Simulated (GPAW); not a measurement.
# AlCl (Fm-3m) in GPAW: a series of runs, part 2 of 2

GPAW 26.7.0. The steps go on from the part before.

## (4) Relaxation of cell and atoms, LDA

File run.py:

```python
from ase.filters import FrechetCellFilter
from ase.io import read, write
from ase.optimize import BFGS
from gpaw import GPAW, PW

atoms = read('POSCAR')

calc = GPAW(mode=PW(600),
            xc='LDA',
            kpts={'size': (8, 8, 8), 'gamma': True},
            occupations={'name': 'fermi-dirac', 'width': 0.05},
            nbands=13,
            convergence={'density': 1e-05, 'forces': 0.0001},
            maxiter=150,
            txt='gpaw.txt')
atoms.calc = calc
opt = BFGS(FrechetCellFilter(atoms), trajectory='relax.traj', logfile='-')
done = opt.run(fmax=0.02, steps=60)
calc.write('gs.gpw')
write('result.traj', atoms)
print('Converged:', done)
print('Cell:', atoms.cell.cellpar().round(4))
print('Volume:', round(atoms.get_volume(), 4))
print(atoms.get_scaled_positions().round(5))
```

File POSCAR:

```
AlCl
1.0
    0.0000000000      2.8486347600      2.8486347600
    2.8486347600      0.0000000000      2.8486347600
    2.8486347600      2.8486347600      0.0000000000
Al Cl
1 1
Direct
    0.5000000000      0.5000000000      0.5000000000
    0.0000000000      0.0000000000      0.0000000000
```

Potentials or basis: the program's PAW data sets (release 1.2.1) made for this functional, pw.

Command:

```bash
> OMP_NUM_THREADS=1 python run.py
```

gpaw.txt:

```text
__  _  _
 | _ |_)|_||  |
 |__||  | ||/\| - 26.7.0

Input parameters:
  mode=PW(ecut=600.0),
  convergence={'density': 1e-05, 'forces': 0.0001},
  kpts=MonkhorstPack(size=(8, 8, 8), gamma=True),
  maxiter=150,
  nbands=13,
  occupations=Occupations(name='fermi-dirac', width=0.05),
  xc=XC(name='LDA')

Diagonalizing LCAO Hamiltonian
Converting LCAO to pw mode

                Al

       Cl

Atoms  # Å, Bohr magnetons
|   | symbol |        x |        y |        z |    initial magnetic moments |
|---|--------|----------|----------|----------|-----------------------------|
| 0 |     Al | 2.848635 | 2.848635 | 2.848635 | ( 0.0000,  0.0000,  0.0000) |
| 1 |     Cl | 0.000000 | 0.000000 | 0.000000 | ( 0.0000,  0.0000,  0.0000) |

Unit cell  # Å
| periodic |        x |        y |        z |  lengths |    angles |
|----------|----------|----------|----------|----------|-----------|
|      yes | 0.000000 | 2.848635 | 2.848635 | 4.028578 | 60.000000 |
|      yes | 2.848635 | 0.000000 | 2.848635 | 4.028578 | 60.000000 |
|      yes | 2.848635 | 2.848635 | 0.000000 | 4.028578 | 60.000000 |

Number of symmetries: 48
Symmetry operations  # r_c * U_cc + t_c -> r_c
|    | kind |            matrix            |
|----|------|------------------------------|
|  0 |  σ   |  1, 0, 0,  1, 0,-1,  1,-1, 0 |
|  1 |  C2  |  1, 0, 0,  1,-1, 0,  1, 0,-1 |
|  2 |  E   |  1, 0, 0,  0, 1, 0,  0, 0, 1 |
|  3 |  σ   |  1, 0, 0,  0, 0, 1,  0, 1, 0 |
|  4 |  C4  |  1, 0,-1,  1, 0, 0,  1,-1, 0 |
|  5 |  S6  |  1, 0,-1,  1,-1, 0,  1, 0, 0 |
|  6 |  σ   |  1, 0,-1,  0, 1,-1,  0, 0,-1 |
|  7 |  C3  |  1, 0,-1,  0, 0,-1,  0, 1,-1 |
|  8 |  S6  |  1,-1, 0,  1, 0, 0,  1, 0,-1 |
|  9 |  C4  |  1,-1, 0,  1, 0,-1,  1, 0, 0 |
| 10 |  C3  |  1,-1, 0,  0,-1, 1,  0,-1, 0 |
| 11 |  σ   |  1,-1, 0,  0,-1, 0,  0,-1, 1 |
| 12 |  σ   |  0, 1, 0,  1, 0, 0,  0, 0, 1 |
| 13 |  C4  |  0, 1, 0,  0, 1,-1, -1, 1, 0 |
| 14 |  C3  |  0, 1, 0,  0, 0, 1,  1, 0, 0 |
| 15 |  S6  |  0, 1, 0, -1, 1, 0,  0, 1,-1 |
| 16 |  C2  |  0, 1,-1,  1, 0,-1,  0, 0,-1 |
| 17 |  σ   |  0, 1,-1,  0, 1, 0, -1, 1, 0 |
| 18 |  S4  |  0, 1,-1,  0, 0,-1,  1, 0,-1 |
| 19 |  C4  |  0, 1,-1, -1, 1, 0,  0, 1, 0 |
| 20 |  C3  |  0, 0, 1,  1, 0, 0,  0, 1, 0 |
| 21 |  σ   |  0, 0, 1,  0, 1, 0,  1, 0, 0 |
[... 208 lines left out ...]
Gap: 0.616 eV
Transition (v -> c):
  (s=0, k=28, n=4, [0.50, 0.50, 0.50]) -> (s=0, k=28, n=5, [0.50, 0.50, 0.50])
No difference between direct/indirect transitions

Stress tensor  # eV/Ang^3
|         x |         y |         z |
|-----------|-----------|-----------|
| -0.014031 |  0.000000 |  0.000000 |
|  0.000000 | -0.014031 |  0.000000 |
|  0.000000 |  0.000000 | -0.014031 |

Forces  # eV/Ang
|       x |       y |       z |
|---------|---------|---------|
| 0.00000 | 0.00000 | 0.00000 |  # Al   0
| 0.00000 | 0.00000 | 0.00000 |  # Cl   1

Interpolating wave functions to new cell

                Al

       Cl

Atoms  # Å, Bohr magnetons
|   | symbol |        x |         y |        z |    initial magnetic moments |
|---|--------|----------|-----------|----------|-----------------------------|
| 0 |     Al | 2.855242 |  2.855242 | 2.855242 | ( 0.0000,  0.0000,  0.0000) |
| 1 |     Cl | 0.000000 | -0.000000 | 0.000000 | ( 0.0000,  0.0000,  0.0000) |

Unit cell  # Å
| periodic |         x |         y |         z |  lengths |    angles |
|----------|-----------|-----------|-----------|----------|-----------|
|      yes | -0.000000 |  2.855242 |  2.855242 | 4.037922 | 60.000000 |
|      yes |  2.855242 | -0.000000 |  2.855242 | 4.037922 | 60.000000 |
|      yes |  2.855242 |  2.855242 | -0.000000 | 4.037922 | 60.000000 |

Number of symmetries: 48
Symmetry operations  # r_c * U_cc + t_c -> r_c
|    | kind |            matrix            |
|----|------|------------------------------|
|  0 |  σ   |  1, 0, 0,  1, 0,-1,  1,-1, 0 |
|  1 |  C2  |  1, 0, 0,  1,-1, 0,  1, 0,-1 |
|  2 |  E   |  1, 0, 0,  0, 1, 0,  0, 0, 1 |
|  3 |  σ   |  1, 0, 0,  0, 0, 1,  0, 1, 0 |
|  4 |  C4  |  1, 0,-1,  1, 0, 0,  1,-1, 0 |
|  5 |  S6  |  1, 0,-1,  1,-1, 0,  1, 0, 0 |
|  6 |  σ   |  1, 0,-1,  0, 1,-1,  0, 0,-1 |
|  7 |  C3  |  1, 0,-1,  0, 0,-1,  0, 1,-1 |
|  8 |  S6  |  1,-1, 0,  1, 0, 0,  1, 0,-1 |
|  9 |  C4  |  1,-1, 0,  1, 0,-1,  1, 0, 0 |
| 10 |  C3  |  1,-1, 0,  0,-1, 1,  0,-1, 0 |
| 11 |  σ   |  1,-1, 0,  0,-1, 0,  0,-1, 1 |
| 12 |  σ   |  0, 1, 0,  1, 0, 0,  0, 0, 1 |
| 13 |  C4  |  0, 1, 0,  0, 1,-1, -1, 1, 0 |
| 14 |  C3  |  0, 1, 0,  0, 0, 1,  1, 0, 0 |
| 15 |  S6  |  0, 1, 0, -1, 1, 0,  0, 1,-1 |
| 16 |  C2  |  0, 1,-1,  1, 0,-1,  0, 0,-1 |
| 17 |  σ   |  0, 1,-1,  0, 1, 0, -1, 1, 0 |
| 18 |  S4  |  0, 1,-1,  0, 0,-1,  1, 0,-1 |
| 19 |  C4  |  0, 1,-1, -1, 1, 0,  0, 1, 0 |
| 20 |  C3  |  0, 0, 1,  1, 0, 0,  0, 1, 0 |
| 21 |  σ   |  0, 0, 1,  0, 1, 0,  1, 0, 0 |
[... 207 lines left out ...]
Gap: 0.573 eV
Transition (v -> c):
  (s=0, k=28, n=4, [0.50, 0.50, 0.50]) -> (s=0, k=28, n=5, [0.50, 0.50, 0.50])
No difference between direct/indirect transitions

Stress tensor  # eV/Ang^3
|         x |         y |         z |
|-----------|-----------|-----------|
| -0.012540 |  0.000000 | -0.000000 |
|  0.000000 | -0.012540 | -0.000000 |
| -0.000000 | -0.000000 | -0.012540 |

Forces  # eV/Ang
|        x |       y |        z |
|----------|---------|----------|
|  0.00000 | 0.00000 | -0.00000 |  # Al   0
| -0.00000 | 0.00000 |  0.00000 |  # Cl   1

Interpolating wave functions to new cell

                Al

       Cl

Atoms  # Å, Bohr magnetons
|   | symbol |         x |        y |        z |    initial magnetic moments |
|---|--------|-----------|----------|----------|-----------------------------|
| 0 |     Al |  2.915362 | 2.915362 | 2.915362 | ( 0.0000,  0.0000,  0.0000) |
| 1 |     Cl | -0.000000 | 0.000000 | 0.000000 | ( 0.0000,  0.0000,  0.0000) |

Unit cell  # Å
| periodic |         x |         y |        z |  lengths |    angles |
|----------|-----------|-----------|----------|----------|-----------|
|      yes | -0.000000 |  2.915362 | 2.915362 | 4.122944 | 60.000000 |
|      yes |  2.915362 | -0.000000 | 2.915362 | 4.122944 | 60.000000 |
|      yes |  2.915362 |  2.915362 | 0.000000 | 4.122944 | 60.000000 |

Number of symmetries: 48
Symmetry operations  # r_c * U_cc + t_c -> r_c
|    | kind |            matrix            |
|----|------|------------------------------|
|  0 |  σ   |  1, 0, 0,  1, 0,-1,  1,-1, 0 |
|  1 |  C2  |  1, 0, 0,  1,-1, 0,  1, 0,-1 |
|  2 |  E   |  1, 0, 0,  0, 1, 0,  0, 0, 1 |
|  3 |  σ   |  1, 0, 0,  0, 0, 1,  0, 1, 0 |
|  4 |  C4  |  1, 0,-1,  1, 0, 0,  1,-1, 0 |
|  5 |  S6  |  1, 0,-1,  1,-1, 0,  1, 0, 0 |
|  6 |  σ   |  1, 0,-1,  0, 1,-1,  0, 0,-1 |
|  7 |  C3  |  1, 0,-1,  0, 0,-1,  0, 1,-1 |
|  8 |  S6  |  1,-1, 0,  1, 0, 0,  1, 0,-1 |
|  9 |  C4  |  1,-1, 0,  1, 0,-1,  1, 0, 0 |
| 10 |  C3  |  1,-1, 0,  0,-1, 1,  0,-1, 0 |
| 11 |  σ   |  1,-1, 0,  0,-1, 0,  0,-1, 1 |
| 12 |  σ   |  0, 1, 0,  1, 0, 0,  0, 0, 1 |
| 13 |  C4  |  0, 1, 0,  0, 1,-1, -1, 1, 0 |
| 14 |  C3  |  0, 1, 0,  0, 0, 1,  1, 0, 0 |
| 15 |  S6  |  0, 1, 0, -1, 1, 0,  0, 1,-1 |
| 16 |  C2  |  0, 1,-1,  1, 0,-1,  0, 0,-1 |
| 17 |  σ   |  0, 1,-1,  0, 1, 0, -1, 1, 0 |
| 18 |  S4  |  0, 1,-1,  0, 0,-1,  1, 0,-1 |
| 19 |  C4  |  0, 1,-1, -1, 1, 0,  0, 1, 0 |
| 20 |  C3  |  0, 0, 1,  1, 0, 0,  0, 1, 0 |
| 21 |  σ   |  0, 0, 1,  0, 1, 0,  1, 0, 0 |
[... 208 lines left out ...]
Gap: 0.203 eV
Transition (v -> c):
  (s=0, k=28, n=4, [0.50, 0.50, 0.50]) -> (s=0, k=28, n=5, [0.50, 0.50, 0.50])
No difference between direct/indirect transitions

Stress tensor  # eV/Ang^3
|         x |         y |         z |
|-----------|-----------|-----------|
| -0.000696 |  0.000000 | -0.000000 |
|  0.000000 | -0.000696 |  0.000000 |
| -0.000000 |  0.000000 | -0.000696 |

Forces  # eV/Ang
|        x |        y |       z |
|----------|----------|---------|
|  0.00000 |  0.00000 | 0.00000 |  # Al   0
| -0.00000 | -0.00000 | 0.00000 |  # Cl   1

# Writing to gs.gpw (mode='')
```

Wall time 37 s (1 thread of Arm Neoverse V1, shared host); peak memory 0.17 GiB.

Results:

| Item | Value |
| --- | --- |
| Free energy | -6.9733 eV |
| Relaxed volume | 24.78 Å³/atom |
| Relaxed cell | a = 4.123 Å, b = 4.123 Å, c = 4.123 Å, α = 60.00°, β = 60.00°, γ = 60.00° |
| Space group after relaxing (to 0.05 Å) | Fm-3m (No. 225) |
| Energy gained by relaxing | 12.4 meV/atom |
| Ionic steps | 3 |
| Pressure after relaxing | 0.1 GPa |
| Band gap on the k mesh | 0.20 eV, direct |

Step by step:
| step | energy change (eV) | largest force (eV/Å) | pressure (GPa) | volume (Å³) |
| --- | --- | --- | --- | --- |
| 1 | 0.0000 | 0.0000 | 2.25 | 46.23 |
| 2 | -0.0045 | 0.0000 | 2.01 | 46.55 |
| 3 | -0.0248 | 0.0000 | 0.11 | 49.56 |

Final structure:
```
CELL_PARAMETERS angstrom
0.00000 2.91536 2.91536
2.91536 0.00000 2.91536
2.91536 2.91536 0.00000
ATOMIC_POSITIONS crystal
Al 0.50000 0.50000 0.50000
Cl 0.00000 0.00000 0.00000
```

Caveat: the real-space grid changes only in steps as the cell moves.

## (5) Relaxation of cell and atoms, PBE

run.py, as its differences from that of step 4:

```diff
@@ -1,3 +1,4 @@
+from ase import Atoms
 from ase.filters import FrechetCellFilter
-from ase.io import read, write
+from ase.io import write
 from ase.optimize import BFGS
@@ -5,6 +6,12 @@
 
-atoms = read('POSCAR')
+atoms = Atoms(['Al', 'Cl'],
+              cell=[[0.0, 2.84863476, 2.84863476],
+                    [2.84863476, 0.0, 2.84863476],
+                    [2.84863476, 2.84863476, 0.0]],
+              scaled_positions=[[0.5, 0.5, 0.5],
+                                [0.0, 0.0, 0.0]],
+              pbc=True)
 
 calc = GPAW(mode=PW(600),
-            xc='LDA',
+            xc='PBE',
             kpts={'size': (8, 8, 8), 'gamma': True},
```

Potentials or basis: GPAW PAW data sets (gpaw-data 1.2.1), pw.

Command:

```bash
> OMP_NUM_THREADS=1 python run.py
```

Wall time 51 s (1 thread of Arm Neoverse V1, shared host); peak memory 0.2 GiB.

Results (log left out):

| Item | Value |
| --- | --- |
| Free energy | -6.0610 eV |
| Relaxed volume | 28.13 Å³/atom |
| Relaxed cell | a = 4.301 Å, b = 4.301 Å, c = 4.301 Å, α = 60.00°, β = 60.00°, γ = 60.00° |
| Space group after relaxing (to 0.05 Å) | Fm-3m (No. 225) |
| Energy gained by relaxing | 79.6 meV/atom |
| Ionic steps | 4 |
| Pressure after relaxing | 0.1 GPa |
| Band gap on the k mesh | 0.59 eV, direct |

Step by step:
```
step  energy change (eV)  largest force (eV/Å)  pressure (GPa)  volume (Å³)
   1              0.0000                0.0000            5.64        46.23
   2             -0.0273                0.0000            4.97        47.05
   3             -0.1548                0.0000            0.69        54.66
   4             -0.1592                0.0000            0.05        56.27
```

Final structure:
```xyz
2
Lattice="0.0000 3.0415 3.0415 3.0415 0.0000 3.0415 3.0415 3.0415 0.0000" Properties=species:S:1:pos:R:3 pbc="T T T"
Al    3.0415    3.0415    3.0415
Cl    0.0000    0.0000    0.0000
```

Levels at points of the mesh, in eV from the valence-band top:
```tsv
k point	band 1	band 2	band 3	band 4	band 5	band 6	band 7	band 8	band 9
(0.00, 0.00, 0.00)	-15.91	-3.78	-3.71	-3.71	-3.71	4.94	4.94	4.94	6.05
(0.50, 0.50, 0.00)	-15.64	-5.29	-4.31	-4.31	-3.02	3.62	3.67	4.58	4.58
(0.50, 0.50, 0.50)	-15.69	-6.22	-3.81	-3.81	0.00	0.59	2.73	2.73	7.32
```

Caveat: the real-space grid changes only in steps as the cell moves; the volume moved by over 15 % at a fixed basis, so the end points are rough. A k mesh can miss the band edges.

## (6) Summary

| task | level | potentials or basis | cell | gap on the mesh (eV) | pressure (GPa) | relaxed volume (Å³/atom) |
| --- | --- | --- | --- | --- | --- | --- |
| relaxation of cell and atoms | PBE+D4 | GPAW PAW data sets (gpaw-data 1.2.1), pw | relaxed | 0.54 | 0.0 | 27.82 |
| relaxation of the atoms | PBE | GPAW PAW data sets (gpaw-data 1.2.1), pw | atoms relaxed | 0.53 | - | - |
| relaxation of cell and atoms | LDA | the program's PAW data sets (release 1.2.1) made for this functional, pw | relaxed | 0.20 | 0.1 | 24.78 |
| relaxation of cell and atoms | PBE | GPAW PAW data sets (gpaw-data 1.2.1), pw | relaxed | 0.59 | 0.1 | 28.13 |

Alike in all rows: no spin polarisation; k mesh 8 × 8 × 8; cutoff (eV) 600; smearing fermi-dirac 0.05 eV.

Caveats: the real-space grid changes only in steps as the cell moves; the volume moved by over 15 % at a fixed basis, so the end points are rough (some runs); the density grid can change from cell to cell, which puts small steps into energies and stress (some runs); the relaxation stopped at its first step, so nothing moved (some runs).

Absolute energies hang on the potentials; compare differences alone.
